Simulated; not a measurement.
# Structures of Co3Ag: which is lowest?

Plane-wave DFT with scalar-relativistic PAW potentials, cutoff 420 eV, Γ-centred meshes chosen by cell and gap, Gaussian smearing with energies taken to zero width. Every cell was relaxed (cell and atoms) in a run of its own, within the symmetry of its start. Functional: PBE.

Relaxed structures (starts from databases or built by putting these elements on another compound's sites):
A. Pm-3n, 8 atoms in the computed cell, a = 4.693 Å; sites (symmetry × multiplicity) Co -4m.2 × 6, Ag m-3. × 2; start: built
B. Fm-3m, 4 atoms in the computed cell, a = 5.896 Å; sites (symmetry × multiplicity) Co -43m × 8 + m-3m × 4, Ag m-3m × 4; start: built

Q: Rank them by energy. Could pressure change the order?

A:
```tsv
structure	group	E − E(lowest) (meV/atom)	V (Å³/atom)	gap on mesh (eV)
B	Fm-3m	0.0	12.81	0.00
A	Pm-3n	25.3	12.92	0.00
```

B is lowest, 25 meV/atom under A. The lowest is also the densest of these, so pressure wouldn't bring one of the others in at first order. Other structures may lie lower than all of these, and vibrations aren't counted.

Magnetic cells started from one order each; another order can shift an energy by tens of meV per atom.

Of two timed runs behind this (PBE cell relaxation; inputs of 4 to 8 atoms), the shorter took 1.7 min of wall time and the longer 4.4 min, on one thread of Arm Neoverse V1. Launch command: `dft run input.yaml --threads 1 --pin off --max-ram 2560MiB --backend cpu --events-out ev --progress --plain --runs-dir out`. The hosts were shared with other jobs. The program was a development build.
